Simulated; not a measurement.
The calculation used DFT PBE, scalar-relativistic, plane waves, PAW. Settings: cutoff 420 eV, Γ-centred meshes spaced at most about 0.3 Å⁻¹, and about 0.25 Å⁻¹ or finer for metals (2π included), Gaussian smearing. Collinear spin in cells that started with moments and kept them past the coarse steps, no spin elsewhere.

These are static total energies at zero pressure.

Two forms of MnPt were relaxed alike.

A. (site moments Mn 3.8; Pt 0.3 μB)

```xyz
2
Lattice="0.0000 2.8687 2.8687 2.8687 0.0000 2.8687 2.8687 2.8687 0.0000" Properties=species:S:1:pos:R:3 pbc="T T T"
Mn    0.0000    0.0000    0.0000
Pt    1.4344    1.4344    1.4344
```

B. (no spin)

```xyz
2
Lattice="0.0000 2.6753 2.6753 2.6753 0.0000 2.6753 2.6753 2.6753 0.0000" Properties=species:S:1:pos:R:3 pbc="T T T"
Mn    0.0000    0.0000    0.0000
Pt    4.0129    4.0129    4.0129
```

Question: Which magnetic state is lower, and by how much?

Answer: A is lower, by 173 meV/atom. The two are one arrangement of atoms in two magnetic states, so this is the energy between those states, with the strain that each brings. A has the zinc blende type, space group F-43m (No. 216), 23.6 Å³/atom and no gap on its mesh; B has the zinc blende type, space group F-43m (No. 216), 19.1 Å³/atom and no gap. The lower one is the more open, so pressure narrows the difference. Even the lower one lies +0.74 eV/atom against the reference forms of the elements (uncorrected), so neither is stable at this level. In A, around Mn lie 4 Pt at 2.48 Å; Pt is surrounded by 4 Mn at 2.48 Å. In B, Mn is surrounded by 4 Pt at 2.32 Å; Pt has 4 Mn at 2.32 Å. Both come from invented guesses. A third cell relaxed alike, in Pm-3m, lies 1.03 eV/atom below the lower of the two. The part of the Crystallography Open Database at hand lists MnPt in space group No. 123, which no cell shown has.

These runs have no spin–orbit coupling, which can matter for Pt. The magnetic state reached may not be the lowest. Trial moments died out on the coarse mesh in F-43m; another magnetic start might hold. Cells relaxed within their symmetry can be saddle points.

Wall time of the runs with 2 atoms in the input, where recorded: PBE single point, 8 s; PBE cell relaxation (3 runs), 2 to 5.9 min each. They ran on one thread of Intel Xeon at 2.5 GHz (Skylake/Cascade Lake). Launch command: `dft run input.yaml --threads 1 --pin off --max-ram 2560MiB --backend cpu --events-out ev --progress --plain --runs-dir out`. This isn't a like-for-like benchmark. The hosts were shared, and the program was a development build.
